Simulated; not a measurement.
Method: DFT PBE, scalar-relativistic, plane waves, PAW. Settings: cutoff 420 eV, Γ-centred meshes spaced at most about 0.3 Å⁻¹ (2π included), Gaussian smearing. No spin polarisation.

Temperature and zero-point effects are left out.

Compare these two cells of MgCd₃Te₄, each relaxed at this level.

A.

```
Mg Cd Te
1.0
    -3.29532    3.29532    6.59047
     3.29532   -3.29532    6.59047
     3.29532    3.29532   -6.59047
Mg Cd Te
1 3 4
Direct
  0.00000 0.00000 0.00000
  0.75000 0.25000 0.50000
  0.50000 0.50000 0.00000
  0.25000 0.75000 0.50000
  0.87660 0.37064 0.00000
  0.62936 0.62936 0.50596
  0.37064 0.87660 0.00000
  0.12340 0.12340 0.49404
```

B.

```
Mg Cd Te
1.0
     6.59115    0.00000    0.00000
     0.00000    6.59115    0.00000
     0.00000    0.00000    6.59115
Mg Cd Te
1 3 4
Direct
  0.00000 0.00000 0.00000
  0.00000 0.50000 0.50000
  0.50000 0.00000 0.50000
  0.50000 0.50000 0.00000
  0.75271 0.75271 0.24729
  0.75271 0.24729 0.75271
  0.24729 0.75271 0.75271
  0.24729 0.24729 0.24729
```

Question: Which arrangement of the elements on these sites is preferred, and by what margin?

Answer: They are level within the accuracy (under 1 meV/atom apart). The two share one framework of sites and differ in which element sits where. A has Mg and Cd ordered on zinc blende sites, space group I-42m (No. 121), 35.8 Å³/atom and a gap of 1.02 eV on its mesh; B has Mg and Cd ordered on zinc blende sites, space group P-43m (No. 215), 35.8 Å³/atom and a gap of 1.00 eV. Counting Te atoms around Cd and Mg (those within 1.25 times the shortest such distance or 1.15 times the sum of covalent radii, 1.27 where that leaves under three), A and B both have Mg 4, Cd 4. In A, Mg is surrounded by 4 Te at 2.82 Å; Cd on a site of symmetry -4 is surrounded by 4 Te at 2.86 Å; around Te lie 1 Mg at 2.82 Å and 3 Cd at 2.86–2.87 Å; 1 more site not described. In B, Mg is surrounded by 4 Te at 2.82 Å; around Cd lie 4 Te at 2.86 Å; around Te lie 1 Mg at 2.82 Å and 3 Cd at 2.86 Å. Both come from invented guesses. Shaken at random and relaxed again, A came back. Shaken at random and relaxed again, B came back. Checks on B: no imaginary mode at Γ (other wave vectors untested).

These runs have no spin–orbit coupling, which can matter for Te. Kohn–Sham gaps at this level usually fall short of measured ones. The missing spin–orbit coupling can work the other way here.
